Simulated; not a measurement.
Input

```yaml
crystal:
  lattice:
    - [0.0, 1.7775558843, 1.7775558843]
    - [1.7775558843, 0.0, 1.7775558843]
    - [1.7775558843, 1.7775558843, 0.0]
  atoms:
    - { symbol: Co, position: [0.0, 0.0, 0.0] }
hamiltonian:
  xc: blyp
  pseudopotentials:
    kind: paw
    paw:
      Co: "pseudopotentials/Co.paw"
basis:
  ecutwfc: 420
  fft_grid_basis: typed
kpoints:
  mp_grid: { grid: [17, 17, 17], shift: [0, 0, 0] }
magnetization:
  spin_polarized: false
scf:
  occupations: { method: fermi_dirac, width: 0.1 }
  lower_state_search: "off"
output:
  stress: true
  write_density: true
  write_potential: true
  elf: true
  volumetric_format: npy
```

and its output:

```
Engine: dft, x86_64-unknown-linux-gnu
Pseudopotentials: kind: paw
Pseudopotential: Co, paw, valence charge 17, recommended cutoff 420 eV (normal) 
Functional definition: BLYP
  parameter beta = 0.0042
  parameter a = 0.04918
  parameter b = 0.132
  parameter c = 0.2533
  parameter d = 0.349
  exchange = b88_x(beta = beta)
  correlation = lyp_c(a = a, b = b, c = c, d = d)
Crystal: 1 atoms, lattice volume = 11.233 Å³
Basis set: ecut = 420 eV, 229 PW (Γ), exchange–correlation on 36×36×36 points (8 copies of the dense FFT grid, shifted against one another)
Bands: 13, of which v1, the nominal top of the filled ones, is band 9 counted from 1 (8 counted from 0)
Symmetry: 48 space group operations
Space group: Fm-3m (ITA 225), of the structure as read, at distance tolerance 2.2e-5 Å
k-points: 165 of 4913
Non-local potential: Co, projectors of the file, l = 0: 3, l = 1: 2, l = 2: 3, l = 3: 1
PAW form: soft (Blöchl's): semilocal exchange-correlation on the pseudo side does not see the compensation charge
PAW frozen core: Co, regenerated for the run's functional, and the local potential with it (the file was generated under x = pbe(κ = 0.804, μ = 0.2195149727645171), c = pbe(β = 0.06672455060314922))
PAW one-centre angular grid: Co, 590 points (default); XC on 64 Gauss nodes
Initial density: superposition of atomic densities (neutral atoms: chi_scale 0, normalization atom), corrected by the library's trained network
Initial wavefunctions: pseudopotential atomic-orbital guess
Functional: x = b88, c = lyp
SCF iter   1: F=—  HF=-5134.094008 eV  |F-HF|=—  |Δ(HF+E_count)|=         —  Δρ=3.53e-2  dr2=8.76e-2  ethr=1.77e-3  ⟨swp⟩=5.2  Hψ=10810  notcnv=0
SCF iter   2: F=—  HF=-5134.079517 eV  |F-HF|=—  |Δ(HF+E_count)|=   1.45e-2  Δρ=6.20e-3  dr2=3.20e-3  ethr=5.16e-4  ⟨swp⟩=2.0  Hψ=4044  notcnv=0
SCF iter   3: F=—  HF=-5134.079455 eV  |F-HF|=—  |Δ(HF+E_count)|=   6.20e-5  Δρ=1.80e-3  dr2=2.46e-4  ethr=1.88e-5  ⟨swp⟩=1.0  Hψ=2145  notcnv=0
SCF iter   4: F=—  HF=-5134.079506 eV  |F-HF|=—  |Δ(HF+E_count)|=   5.18e-5  Δρ=9.25e-5  dr2=2.72e-7  ethr=1.45e-6  ⟨swp⟩=1.3  Hψ=2331  notcnv=0
SCF iter   5: F=—  HF=-5134.079506 eV  |F-HF|=—  |Δ(HF+E_count)|=   8.58e-7  Δρ=3.20e-5  dr2=5.08e-8  ethr=1.60e-9  ⟨swp⟩=2.0  Hψ=3593  notcnv=0
SCF iter   6: F=-5134.079506 eV  HF=-5134.079506 eV  |F-HF|=1.50e-10  |Δ(HF+E_count)|=   8.60e-9  Δρ=2.61e-6  dr2=2.42e-10  ethr=2.99e-10  ⟨swp⟩=5.4  Hψ=11635  notcnv=0
SCF 1 converged in 6 iterations: F = -5134.079506 eV  dr2 = 2.42e-10
SCF converged after 6 iterations
Free energy (F): -5134.079506 eV
Harris-Foulkes:  -5134.079506 eV  (|F-HF|=1.50e-10)
Internal energy: -5133.994733 eV  (E = F + TS)
E sigma→0 (E₀):  -5134.037119 eV
Entropy (-TS):   -0.084772 eV (-84.772 meV/atom)
Fermi energy:    18.193062 eV
--- Per-component energies (eV) ---
  E_band       = -247.719617
  E_kinetic    = 453.821725
  E_local      = -2885.089816  (includes V_loc(G=0)·N_el)
  E_nonlocal   = 452.847338
  E_hartree    = 1210.608008
  E_xc         = -157.197124
  E_vxc        = -202.160872  (∫ρ·V_xc dr)
  E_paw        = -1525.547221  (= ΣΔE_a)
  E_vpaw       = -488.355040  (= ΣTr[D̂ρ^β])
  E_aug_tail   = 0.000048  (compensation charges beyond the density's cutoff)
  E_ewald      = -2683.444783
  E_core_change = 0.007090  (= ΣΔE_core)
  E_smearing   = -0.084772  (= −TS)
  E_closure    = 0.000000  (closes the sum)
  Σ components = -5134.079506   (vs F -5134.079506, Δ=0.00e0)
--- Stress (GPa, compression-positive) ---
       -7.804201      -0.000000      -0.000000
       -0.000000      -7.804201       0.000000
       -0.000000      -0.000000      -7.804201
  P = ⅓ Tr σ = -7.8042 GPa (-78.042 kbar)
--- Band table (eV; the first three rows and the last of 165) ---
  k-point 0: bands = ["-76.5427", "-39.7457", "-39.7457", "-39.7457", "9.7154", "16.4915", "16.4915", "16.4915", "17.6690", "17.6690", "41.1529", "45.1592", "45.1592"]
  k-point 1: bands = ["-76.5410", "-39.7558", "-39.7471", "-39.7471", "9.8504", "16.4510", "16.5254", "16.5254", "17.6542", "17.6542", "40.8488", "43.6230", "44.9107"]
  k-point 2: bands = ["-76.5363", "-39.7849", "-39.7512", "-39.7512", "10.2477", "16.3427", "16.6109", "16.6109", "17.6254", "17.6254", "39.1648", "42.3907", "44.4002"]
  k-point 164: bands = ["-76.4777", "-39.9505", "-39.9322", "-39.8556", "14.8971", "15.6129", "15.8762", "17.5923", "18.6941", "25.5572", "26.9465", "29.1158", "29.9105"]
```

Cost: the BLYP equation of state behind this took 2.2 s (wall time) on 2 threads (processor not recorded). The program was a development build.
